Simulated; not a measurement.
Method: DFT PBE, scalar-relativistic, plane waves, PAW. All cells share a 420 eV cutoff and Γ-centred k meshes spaced at most about 0.3 Å⁻¹ (about 0.25 or finer for metals, 2π included). Spin is collinear in cells that carry moments; the others ran without spin or lost their moments.

All energies are static (0 K, no zero-point motion).

Two forms of Cd2CuO3 were relaxed alike.

A. (parallel moments up to 0.6 μB)

Space group P-3m1 (No. 164). a = 3.262 Å, b = 3.262 Å, c = 7.952 Å, α = 90.00°, β = 90.00°, γ = 120.00°
| atom | site | symmetry | x | y | z |
| --- | --- | --- | --- | --- | --- |
| Cd | 2d | 3m. | 0.6667 | 0.3333 | 0.6788 |
| Cu | 1a | -3m. | 0.0000 | 0.0000 | 0.0000 |
| O | 1b | -3m. | 0.0000 | 0.0000 | 0.5000 |
| O | 2d | 3m. | 0.6667 | 0.3333 | 0.1400 |

B. (no moments)

Space group Cm (No. 8). a = 5.084 Å, b = 11.967 Å, c = 3.400 Å, α = 90.00°, β = 130.96°, γ = 90.00°
| atom | site | symmetry | x | y | z |
| --- | --- | --- | --- | --- | --- |
| Cd | 4b | 1 | 0.0047 | 0.6534 | 0.0312 |
| Cu | 2a | m | 0.9988 | 0.0000 | 0.0165 |
| O | 4b | 1 | 0.4977 | 0.6593 | 0.9025 |
| O | 2a | m | 0.4967 | 0.0000 | 0.6168 |

Question: Which would you expect to be lower, and how large is the difference?

Answer: B is lower, by 52 meV/atom. A has Cd and Cu ordered on rock salt sites, space group P-3m1 (No. 164), 12.2 Å³/atom and no gap on its mesh; B has space group Cm (No. 8), 13.0 Å³/atom and no gap. Counting O atoms around Cd and Cu (those within 1.25 times the shortest such distance or 1.15 times the sum of covalent radii; a plus sign parts nearer from farther groups), A has Cd 6, Cu 6 and B has Cd 4+3, Cu 4. Their magnetic states differ too. The lower one is the more open, so pressure narrows the difference. In A, Cd is surrounded by 6 O at 2.36–2.37 Å; around Cu lie 6 O at 2.19 Å; O on a site of symmetry -3m has 6 Cd at 2.36 Å; 1 more site not described. In B, Cd is surrounded by 4 O at 2.28–2.32 Å and 3 O at 2.73–2.90 Å; Cu has 4 O at 1.94–1.95 Å; O on a site of symmetry 1 is surrounded by 1 Cu at 1.94 Å and 3 Cd at 2.28–2.32 Å; 1 more site not described. Origin: A, invented; B, invented, then shaken at random and relaxed again.

In such compounds of Cu a zero gap at this level may well be an artefact, since no Hubbard U is applied. In Cm an odd number of electrons in the primitive cell allows no gap without spin; a larger cell or a magnetic state could open one. A magnetic state wasn't ruled out in cells without spin, among them Cm. Another magnetic order may lie lower. Cells relaxed within their symmetry can be saddle points.
